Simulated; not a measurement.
Second-order optical response of MgBrF

The calculation used DFT PBE+D3(BJ), scalar-relativistic, plane waves, PAW. Settings: 420 eV plane-wave cutoff, Γ-centred 9×9×6 mesh, fixed occupations. No spin polarisation. Phonons by linear response, acoustic sum rule imposed.

The cell, relaxed at this level:
```yaml
crystal:
  lattice:
    - [3.49324, 0.00000, 0.00000]
    - [-1.74662, 3.02524, 0.00000]
    - [0.00000, 0.00000, 5.09303]
  atoms:
    - { symbol: Mg, position: [0.00000, 0.00000, 0.93367] }
    - { symbol: Br, position: [0.33333, 0.66667, 0.26811] }
    - { symbol: F, position: [0.66667, 0.33333, 0.79822] }
```

The cell was built by swapping an element in a database structure (itself possibly hypothetical) and relaxing; it need not be the stable form of this composition.

Give the static, clamped-ion nonlinear coefficients d_iJ = χ⁽²⁾/2 (pm/V, Voigt columns xx yy zz yz xz xy).

## Answers

```
x    0.0  0.0  0.0  0.0  0.1 -1.6
y   -1.6  1.6  0.0  0.1  0.0  0.0
z    0.1  0.1 -3.2  0.0  0.0  0.0
```
The largest is 3.2 pm/V, at a Kohn–Sham gap of 2.55 eV; a functional that narrows the gap inflates it.

Cost: the PBE+D3(BJ) phonon run behind this took 19 min of wall time on one thread (processor not recorded). The program was a development build.
